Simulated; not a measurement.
Level of theory: DFT PBE, scalar-relativistic, plane waves, PAW. Settings: cutoff 420 eV, Γ-centred meshes spaced at most about 0.3 Å⁻¹, and about 0.25 Å⁻¹ or finer for metals (2π included), Gaussian smearing. No spin polarisation.

These are static total energies at zero pressure.

**Question.** Order these relaxed structures of As3Se2 by energy, lowest first, with the energy over the lowest of them.
A.

```
CELL_PARAMETERS angstrom
1.86563 1.07712 9.47546
-1.86563 1.07712 9.47546
0.00000 -2.15425 9.47546
ATOMIC_POSITIONS crystal
As 0.19030 0.19030 0.19030
As 0.80970 0.80970 0.80970
As 0.00000 0.00000 0.00000
Se 0.61042 0.61042 0.61042
Se 0.38958 0.38958 0.38958
```

B.

```
CELL_PARAMETERS angstrom
3.66492 0.00000 0.00000
-1.83246 3.17391 0.00000
0.00000 0.00000 10.58618
ATOMIC_POSITIONS crystal
As 0.00000 0.00000 0.50000
As 0.66667 0.33333 0.93538
As 0.33333 0.66667 0.06462
Se 0.66667 0.33333 0.35010
Se 0.33333 0.66667 0.64990
```

**Answer.** A (0 meV/atom), B (11 meV/atom). Forms: A R-3m; B P-3m1. Counting Se atoms around As (those within 1.25 times the shortest such distance or 1.15 times the sum of covalent radii; a plus sign parts nearer from farther groups; the shortest distance is added where it is long for a bond; a slash parts the counts of unlike sites): A has As 3 from 3.3 Å/6; B has As 3+1 from 3.7 Å/6. A and B both hold As–As nets. Both come from invented guesses. The lowest form computed isn't among them: it has space group C2/m (No. 12), 37.0 Å³/atom and lies 30 meV/atom below the best shown.

The k mesh leaves some 4 meV/atom of noise in the energy of each metallic cell. Weakly bound directions are ill-defined at this level, which has no dispersion term (P-3m1), and this can change margins and order among such cells. In R-3m, P-3m1 an odd number of electrons in the primitive cell allows no gap without spin; a larger cell or a magnetic state could open one. Cells relaxed within their symmetry can be saddle points. Some candidate types were left out of the draw beforehand, so a known form may be missing.
